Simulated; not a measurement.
Theory: DFT PBE, scalar-relativistic, plane waves, PAW. All cells share a 420 eV cutoff and Γ-centred k meshes spaced at most about 0.3 Å⁻¹ (about 0.25 or finer for metals, 2π included). No spin polarisation.

Each guess is relaxed in cell and atoms at zero pressure, on a coarse mesh first where it starts far from rest and then on a converged one. The steps can't lower the symmetry of the start, but it can rise. Energies are static (0 K, no zero-point motion).

Two unrelaxed guesses for Li₅Os:

A.

```
CELL_PARAMETERS angstrom
3.11548 0.00000 0.00000
-1.55774 2.69809 0.00000
0.00000 0.00000 14.18743
ATOMIC_POSITIONS crystal
Li 0.00000 0.00000 0.67123
Li 0.33333 0.66667 0.84246
Li 0.33333 0.66667 0.15754
Li 0.00000 0.00000 0.32877
Li 0.66667 0.33333 0.50000
Os 0.66667 0.33333 0.00000
```

B.

```
CELL_PARAMETERS angstrom
4.76077 0.00000 0.00000
-2.38038 4.12295 0.00000
0.00000 0.00000 3.61613
ATOMIC_POSITIONS crystal
Li 0.00000 0.50000 0.50000
Li 0.33333 0.66667 0.00000
Li 0.66667 0.33333 0.00000
Li 0.50000 0.00000 0.50000
Li 0.50000 0.50000 0.50000
Os 0.00000 0.00000 0.00000
```

Problem. Do they relax into the same structure? If not, which is lower?

Solution. No. A ends lower, by 0.49 eV/atom. A: P-6m2 at 19.9 Å³/atom → P-6m2 at 15.8 Å³/atom; B: P6/mmm at 11.8 Å³/atom → P6/mmm (CaCu5 type) at 13.7 Å³/atom. Counting all near atoms (those within 1.25 times the shortest distance at each site; a plus sign parts nearer from farther groups; a slash parts the counts of unlike sites), the end of A has Li 6+6/9+3, Os 12 and the end of B has Li 8/12, Os 6+12. End of A. Conventional cell: a = 2.720 Å, c = 14.802 Å. Li on a site of symmetry 3m is surrounded by 6 Li at 2.72 Å and 6 Li at 3.00–3.07 Å; Li on a second site of symmetry 3m has 3 Os at 2.71 Å, 6 Li at 2.72 Å and 3 Li at 3.07 Å; around Os lie 6 Li at 2.71 Å and 6 Os at 2.72 Å; 1 more site not described. End of B. Conventional cell: a = 4.730 Å, c = 4.253 Å. Around Li on a site of symmetry mmm lie 4 Li at 2.36 Å and 4 Li at 2.53 Å; Li on a site of symmetry -6m2 is surrounded by 6 Li at 2.53 Å, 3 Li at 2.73 Å and 3 Os at 2.73 Å; around Os lie 6 Li at 2.73 Å.

Ends held by symmetry can be saddle points. Even the lowest of the cells shown lies +0.11 eV/atom against the elements. Spin–orbit coupling, which can matter for Os, is left out. Some types were kept out of the candidates beforehand, so the set may lack a known form.
